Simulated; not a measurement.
The calculation used DFT PBE, scalar-relativistic, plane waves, PAW, and for the lanthanide a 4f-in-core norm-conserving potential. Cutoff 660 eV, Γ-centred meshes of about 0.25 Å⁻¹ or finer for metals and 0.3 Å⁻¹ for insulators (2π included), Gaussian smearing. No spin polarisation.

All energies are static (0 K, no zero-point motion).

Two relaxed structures of Pr₄Sb:

A.

```
Pr Sb
1.0
     6.97356    0.00000    0.00000
     0.00000    6.97356    0.00000
     0.00000    0.00000    3.95974
Pr Sb
4 1
Direct
  0.74703 0.74703 0.50000
  0.25298 0.25298 0.50000
  0.74703 0.25298 0.50000
  0.25298 0.74703 0.50000
  0.00000 0.00000 0.00000
```

B.

```
Pr Sb
1.0
     5.99194    0.00000    0.00000
     0.00000    5.99194    0.00000
     0.00000    0.00000    5.99194
Pr Sb
4 1
Direct
  0.50000 0.00000 0.00000
  0.00000 0.50000 0.00000
  0.00000 0.00000 0.50000
  0.50000 0.50000 0.50000
  0.00000 0.00000 0.00000
```

Question: Which would you expect to be lower, and how large is the difference?

Answer: A is lower, by 30 meV/atom. A has space group P4/mmm (No. 123), 38.5 Å³/atom and no gap on its mesh; B has space group Pm-3m (No. 221), 43.0 Å³/atom and no gap. Counting Pr atoms around Sb (those within 1.25 times the shortest such distance or 1.15 times the sum of covalent radii, 1.27 where that leaves under three), A has Sb 8 and B has Sb 6. The denser one is the lower, and pressure would at first widen the difference. In A, around Pr lie 2 Sb at 3.19 Å, 4 Pr at 3.45–3.53 Å and 2 Pr at 3.96 Å; Sb has 8 Pr at 3.19 Å and 2 Sb at 3.96 Å. In B, Pr on a site of symmetry 4/mmm is surrounded by 2 Sb at 3.00 Å and 12 Pr at 4.24 Å; Pr on a site of symmetry m-3m is surrounded by 12 Pr at 4.24 Å; around Sb lie 6 Pr at 3.00 Å. Both come from trial cells of a structure search, whose lowest cell (Cmmm, 35.7 Å³/atom) lies 295 meV/atom below the lower of the two.

These runs have no spin–orbit coupling, which can matter for Sb. Cells relaxed within their symmetry can be saddle points. Some structure types and database cells were kept out of the candidates from the start, so a known form may be missing.

The lanthanide is trivalent by construction, without f bands, f moments or other valences.

Time and hardware: 3 of the runs behind this (PBE cell relaxation; inputs of 5 atoms) took 51 s to 3 min of wall time each, on 1 to 4 threads of Arm Neoverse V2. Launch command of the longest: `dft run input.yaml --threads 1 --pin off --max-ram 2816MiB --backend cpu --events-out ev --progress --plain --runs-dir out`. The hosts were shared, so the times are rough. The program was a development build.
